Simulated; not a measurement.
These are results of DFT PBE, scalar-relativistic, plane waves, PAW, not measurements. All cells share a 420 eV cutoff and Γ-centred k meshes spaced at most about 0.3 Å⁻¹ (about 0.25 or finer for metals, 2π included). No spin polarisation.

These are static total energies at zero pressure.

Two relaxed structures of BeZn2TeS2:

A.

```
Be Zn Te S
1.0
     4.78157    0.00000    0.00000
    -2.39078    4.14096    0.00000
     0.00000    0.00000    5.33919
Be Zn Te S
1 2 1 2
Direct
  0.00000 0.00000 0.50000
  0.33333 0.66667 0.50000
  0.66667 0.33333 0.50000
  0.00000 0.00000 0.00000
  0.33333 0.66667 0.00000
  0.66667 0.33333 0.00000
```

B.

```
Be Zn Te S
1.0
     4.40268    0.00000    0.00000
     0.00000    4.40268    0.00000
     0.00000    0.00000    5.60069
Be Zn Te S
1 2 1 2
Direct
  0.00000 0.00000 0.00000
  0.50000 0.50000 0.27123
  0.50000 0.50000 0.72877
  0.00000 0.00000 0.50000
  0.00000 0.50000 0.00000
  0.50000 0.00000 0.00000
```

Question: Which would you expect to be lower, and how large is the difference?

Answer: B is lower, by 0.35 eV/atom. A has space group P6/mmm (No. 191), 17.6 Å³/atom and no gap on its mesh; B has space group P4/mmm (No. 123), 18.1 Å³/atom and no gap. Counting S or Te atoms around Be and Zn (for each partner element, those within 1.25 times its shortest distance or 1.15 times the sum of covalent radii, where it is the nearest in units of that sum or under 1.3), A has Be 2, Zn 2 and B has Be 6, Zn 8. In A, Be is surrounded by 2 Te at 2.67 Å and 6 Zn at 2.76 Å; around Zn lie 2 S at 2.67 Å, 3 Be at 2.76 Å and 3 Zn at 2.76 Å; Te has 2 Be at 2.67 Å and 6 S at 2.76 Å; S is surrounded by 2 Zn at 2.67 Å, 3 Te at 2.76 Å and 3 S at 2.76 Å. In B, around Be lie 4 S at 2.20 Å and 2 Te at 2.80 Å; Zn is surrounded by 1 Zn at 2.56 Å and 4 S at 2.67 Å; Te is surrounded by 2 Be at 2.80 Å; S has 2 Be at 2.20 Å and 4 Zn at 2.67 Å. Both come from invented guesses. The lowest form computed isn't among them: it has space group P-4m2 (No. 115), 28.4 Å³/atom and lies 0.42 eV/atom below the best shown.

These runs have no spin–orbit coupling, which can matter for Te. The zero gap of P6/mmm may come from the functional, which often closes small gaps. Cells relaxed within their symmetry can be saddle points. Some candidate types were left out of the draw beforehand, so a known form may be missing.
